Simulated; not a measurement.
The calculation used an electronic-structure code, DFT PBE, scalar-relativistic, plane waves, PAW. Settings: cutoff 420 eV, Γ-centred meshes spaced at most about 0.3 Å⁻¹, and about 0.25 Å⁻¹ or finer for metals (2π included), Gaussian smearing. No spin polarisation.

Temperature and zero-point effects are left out.

Question: Order these relaxed structures of Sc3BP4 by energy, lowest first, with the energy over the lowest of them.
1.

```
Sc B P
1.0
     0.00000    5.44857    3.80230
     3.68726    0.00000    3.80230
     3.68726    5.44857    0.00000
Sc B P
3 1 4
Direct
  0.45661 0.45661 0.04339
  0.95661 0.95661 0.54339
  0.21438 0.21438 0.78561
  0.86875 0.86875 0.13125
  0.45342 0.96363 0.03637
  0.96363 0.45342 0.54658
  0.71133 0.17771 0.28867
  0.17771 0.71133 0.82229
```

2.

```
Sc B P
1.0
     6.33074    0.00000    0.00000
     0.00000    6.33074    0.00000
     0.00000    0.00000    6.74131
Sc B P
6 2 8
Direct
  0.50000 0.00000 0.09107
  0.00000 0.50000 0.90893
  0.50000 0.50000 0.50000
  0.50000 0.00000 0.59107
  0.00000 0.50000 0.40893
  0.00000 0.00000 0.00000
  0.50000 0.50000 0.00000
  0.00000 0.00000 0.50000
  0.34198 0.71389 0.83083
  0.28611 0.34198 0.16917
  0.65802 0.28611 0.83083
  0.71389 0.65802 0.16917
  0.21389 0.84198 0.33083
  0.15802 0.21389 0.66917
  0.78611 0.15802 0.33083
  0.84198 0.78611 0.66917
```

3.

```
Sc B P
1.0
    -3.20783    3.20783    3.20783
     3.20783   -3.20783    3.20783
     3.20783    3.20783   -3.20783
Sc B P
3 1 4
Cartesian
  3.2078 0.0000 0.0000
  0.0000 3.2078 0.0000
  0.0000 0.0000 3.2078
  0.0000 0.0000 0.0000
  2.0173 2.0173 2.0173
  1.1905 1.1905 -1.1905
  1.1905 -1.1905 1.1905
  -1.1905 1.1905 1.1905
```

4.

```
Sc B P
1.0
     3.77672    2.18049    3.02769
    -3.77672    2.18049    3.02769
     0.00000   -4.36098    3.02769
Sc B P
3 1 4
Cartesian
  0.0000 2.2096 5.3634
  -1.9136 -1.1048 5.3634
  1.9136 -1.1048 5.3634
  0.0000 0.0000 1.2268
  0.0000 0.0000 6.8036
  0.0000 -2.4580 4.0692
  2.1287 1.2290 4.0692
  -2.1287 1.2290 4.0692
```

Answer: 4 (0 meV/atom), 2 (129 meV/atom), 1 (144 meV/atom), 3 (202 meV/atom). Forms: cell 4 R3m; cell 2 P-42_1c; cell 1 Fmm2; cell 3 I-43m. All come from invented guesses.

For metals, differences of a few meV/atom aren't resolved. Cells relaxed within their symmetry can be saddle points. Some structure types and database cells were kept out of the candidates from the start, so a known form may be missing.
